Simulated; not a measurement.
**What a trial cell of Al4W relaxes into**

These are results of DFT PBE, scalar-relativistic, plane waves, PAW, not measurements. Cutoff 420 eV, Γ-centred k mesh, Gaussian smearing, no spin polarisation in the final step.

Al4W was placed on the sites of a reported SnF4 cell (I4/mmm, No. 139), with W in place of Sn, Al in place of F, at a guessed volume.

```yaml
crystal:
  lattice:
    - [-2.15800, 2.15800, 4.22541]
    - [2.15800, -2.15800, 4.22541]
    - [2.15800, 2.15800, -4.22541]
  atoms:
    - { symbol: Al, position: [0.23700, 0.23700, 0.00000] }
    - { symbol: Al, position: [0.76300, 0.76300, 0.00000] }
    - { symbol: Al, position: [0.50000, 0.00000, 0.50000] }
    - { symbol: Al, position: [0.00000, 0.50000, 0.50000] }
    - { symbol: W, position: [0.00000, 0.00000, 0.00000] }
```

Steps on the 6×6×6 mesh (5 atoms). 6 of 6 steps are shown, and the free energy counts from the last. Trial steps that were taken back and renewals of the plane-wave basis can be among the rows.

| step | ΔF (meV/atom) | V (Å³/atom) | P (GPa) | largest force component (eV/Å) |
| --- | --- | --- | --- | --- |
| 1 | 1338.8 | 15.74 | 57.23 | 10.196 |
| 2 | 402.9 | 17.51 | 24.69 | 3.378 |
| 3 | 90.2 | 18.83 | 9.43 | 1.508 |
| 4 | 7.8 | 20.37 | -1.16 | 0.230 |
| 5 | 5.7 | 20.16 | -0.01 | 0.027 |
| 6 | 0.0 | 20.16 | 0.29 | 0.029 |

A final relaxation ran on a 12×12×12 mesh. The relaxed crystal, I4/mmm (No. 139):

```cif
data_structure
_symmetry_space_group_name_H-M 'I4/mmm'
_symmetry_Int_Tables_number 139
_cell_length_a 4.8750
_cell_length_b 4.8750
_cell_length_c 8.4799
_cell_angle_alpha 90.000
_cell_angle_beta 90.000
_cell_angle_gamma 90.000
_cell_volume 201.53
loop_
_atom_site_label
_atom_site_type_symbol
_atom_site_symmetry_multiplicity
_atom_site_Wyckoff_symbol
_atom_site_fract_x
_atom_site_fract_y
_atom_site_fract_z
_atom_site_occupancy
Al1 Al 4 e 0.00000 0.00000 0.30260 1
Al2 Al 4 c 0.00000 0.50000 0.00000 1
W1 W 2 a 0.00000 0.00000 0.00000 1
```

```
Volume per atom          : 20.15 Å³
Density                  : 4.81 g/cm³
Energy over the elements : 0.66 eV/atom
Gap on the 12×12×12 mesh : 0 eV (a metal)
```

The zero of energy is the elements' standard structures at the same level; no fitted shifts are applied.

The final run used a 12×12×12 mesh on its 5-atom cell and 0.10 eV smearing. For metals, differences of a few meV/atom aren't resolved. Spin–orbit coupling is left out.

A structure relaxed within its symmetry needn't be a true minimum.

Cost: 3 runs of about 2.9 core-minutes in all, on Intel Xeon Platinum 8259CL (Skylake/Cascade Lake) (shared hosts).